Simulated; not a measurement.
## Two states of TiNiO2

```
Ti Ni O
1.0
     0.77193   -1.36828   -2.60140
     0.77193   -4.51029    2.60140
     5.21002    2.93929    0.00000
Ti Ni O
2 2 4
Cartesian
  0.0000 0.0000 0.0000
  0.7719 -2.9393 0.0000
  2.9910 -0.7855 1.3007
  2.9910 0.7855 -1.3007
  1.8224 0.4786 0.2890
  2.5944 -2.4607 0.2890
  4.1595 -2.0496 2.3124
  4.1595 -0.4786 -0.2890
```

Single point with PBE, with U_eff = 3.03 eV on Ni d (atomic projectors). Cutoff 420 eV, PAW datasets, 6×4×3 Γ-centred k mesh, cold filling (width 0.0514 eV).

State A: Ni3 up, Ni4 down (collinear spin). State B: Ni3 down, Ni4 down (collinear spin).

Q: Compare the two self-consistent states.

A: They are level within 1 meV an atom.

```
state  free energy (meV/atom)  largest moment in a small sphere (μB)  net moment (μB/cell)  gap on mesh (eV)  pressure (GPa)  largest force (eV/Å)
    A                     0.6                                   1.51                  0.00             metal             7.0                  2.25
    B                     0.0                                   1.51                  4.10             metal             6.9                  2.32
```

Origin: a known structure type with other elements, at an estimated volume, so it need not be a known compound. Caveats: another magnetic order, which this cell may not hold, can open a gap; the k mesh is coarse if the cell is a metal; atoms or cell far from equilibrium.

Time and hardware: of two timed runs behind this (inputs of 8 atoms), the shorter took 2.1 min of wall time and the longer 3.2 min, on one thread (processor not recorded). The program was a development build.
